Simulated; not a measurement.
The calculation used an electronic-structure code, DFT PBE, scalar-relativistic, plane waves, PAW. Several structures of Hg₃TeP₃ from a search were relaxed, and the powder pattern of one of them was computed from 10° to 70° in 2θ (λ = 1.5406 Å).

Cu Kα1 powder pattern (kinematic, no thermal factors).
```csv
2θ (°),relative intensity
11.20,37
18.73,53
22.51,31
24.64,3
25.36,3
27.80,100
33.62,19
34.05,16
34.17,48
36.17,61
37.98,9
41.04,15
42.93,34
43.03,23
44.08,2
44.26,2
45.96,2
50.21,13
50.52,21
52.09,21
53.22,17
53.46,3
55.53,2
55.84,3
57.44,10
58.29,2
58.42,6
59.84,3
60.07,24
63.44,3
63.71,11
63.78,16
67.94,2
68.08,3
68.36,3
69.72,16
```

Question: Which structure gives it?
A. Space group Pm (No. 6), monoclinic, a = 6.923 Å, b = 3.312 Å, c = 7.933 Å, β = 94.5°. Hg on its first site has 1 P at 2.73 Å, 2 Hg at 2.89 Å, 2 Te at 3.22 Å and 2 Hg at 3.31 Å; Te is surrounded by 1 Hg at 2.83 Å, 1 Hg at 3.02 Å, 2 Hg at 3.22 Å and 2 Te at 3.31 Å; around P on its first site lie 1 P at 2.19 Å and 2 Hg at 2.67 Å; 4 more sites not described.
B. Space group P3m1 (No. 156), trigonal, a = 5.735 Å, c = 7.235 Å. Around Hg lie 4 Hg at 2.87 Å, 2 P at 3.37 Å and 2 Te at 3.48 Å; around Te lie 3 P at 3.04 Å and 6 Hg at 3.48 Å; P has 2 P at 2.18 Å, 1 Te at 3.04 Å and 2 Hg at 3.37 Å.
C. Space group I4mm (No. 107), tetragonal, a = 4.962 Å, c = 15.785 Å. Hg on a site of symmetry 2mm is surrounded by 1 P at 2.53 Å and 2 Te at 2.99 Å; Te has 5 Hg at 2.99–3.08 Å; P on a site of symmetry 4mm is surrounded by 4 P at 2.52 Å; 2 more sites not described.

Answer: C. Its strongest line, at 2θ = 27.80°, has d = λ/(2 sin θ) = 3.206 Å and is the (1 1 2) reflection of the conventional I4mm cell with a = 4.962 Å, c = 15.785 Å. The others have their strongest lines at 12.2° (P3m1); 17.7° (Pm). In energy it lies 174 meV/atom above the lowest of those shown.

These are computed cells and needn't be stable.

Run times: 3 of the runs behind this (PBE cell relaxation; inputs of 7 atoms) took 3.1 to 11 min of wall time each, on one thread of Intel Xeon Platinum 8259CL (Skylake/Cascade Lake). Launch command: `dft run input.yaml --threads 1 --pin off --max-ram 2560MiB --backend cpu --events-out ev --progress --plain --runs-dir out`. The hosts were shared, so the times are rough. The program was a development build.
